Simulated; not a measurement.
Relaxed sheet of BiP (a trial structure of the honeycomb type), cell area A = 12.760 Å²:

```yaml
crystal:
  lattice:
    - [3.83846, 0.00000, 0.00000]
    - [-1.91923, 3.32421, 0.00000]
    - [0.00000, 0.00000, 28.00000]
  periodic: [true, true, false]
  atoms:
    - { symbol: P, position: [0.33333, 0.66667, 0.52656] }
    - { symbol: Bi, position: [0.66667, 0.33333, 0.47344] }
```

Computed with DFT PBE+D3(BJ), scalar-relativistic, plane waves, PAW. Settings: cutoff 420 eV, Γ-centred mesh 9×9×1 on the computed 2-atom cell, Gaussian smearing of 0.02 eV; no spin polarisation. No periodic images along c.

Under biaxial strain, atoms relaxed, stress positive in compression; ΔE is the free energy at this smearing, of which the stress is the derivative:

```
strain (%)  σxx (N/m)  σyy (N/m)  ΔE (meV/cell) thickness (Å)
        -2      1.102      1.102          16.80          1.516
        +2     -0.928     -0.928          15.45          1.460
```

(1) Which in-plane elastic constants follow from the stresses?

(2) Do the energies agree?

(3) The unstrained thickness between the outer atoms is 1.488 Å. How does it respond?

(4) The gap on the k mesh is 1.282 eV at −2 %, 1.482 eV unstrained and 1.400 eV at +2 %. What is its slope?

## Answers

(1) With εxx = εyy = ε the tension along x is (C11 + C12)ε. The central difference gives C11 + C12 = (1.102 − (-0.928))/0.04 = 50.8 N/m and C22 + C12 = 50.8 N/m. The layer modulus for a change of area, (C11 + C22 + 2C12)/4, is 25.4 N/m.

(2) The second difference [ΔE(−ε) + ΔE(+ε)]/(A·ε²) = (16.80 + 15.45) meV/(12.760 Å² × 0.0004) × 16.02 N/m per eV/Å² = 101.2 N/m should equal C11 + C22 + 2C12 = 101.5 N/m; they differ by 0.3 %, so the two routes agree. The stress in compression and in tension differ in size because of the third-order constants.

(3) d ln t/dε = (1.460 − 1.516)/(1.488 × 0.04) = -0.94: the sheet thins as it is stretched, as its bonds turn towards the plane.

(4) On the stretched side -41 meV a percent, on the compressed side 100 meV a percent. The slopes differ in sign or size, which suggests that different band extrema set the gap on the two sides.

Wall times with 2 atoms in the input, where recorded: PBE+D3(BJ) relaxation (5 runs), 14 to 23 s each; PBE+D3(BJ) cell relaxation, 60 s. They ran on one thread (processor not recorded). Each time covers all that its run computed. The program was a development build.
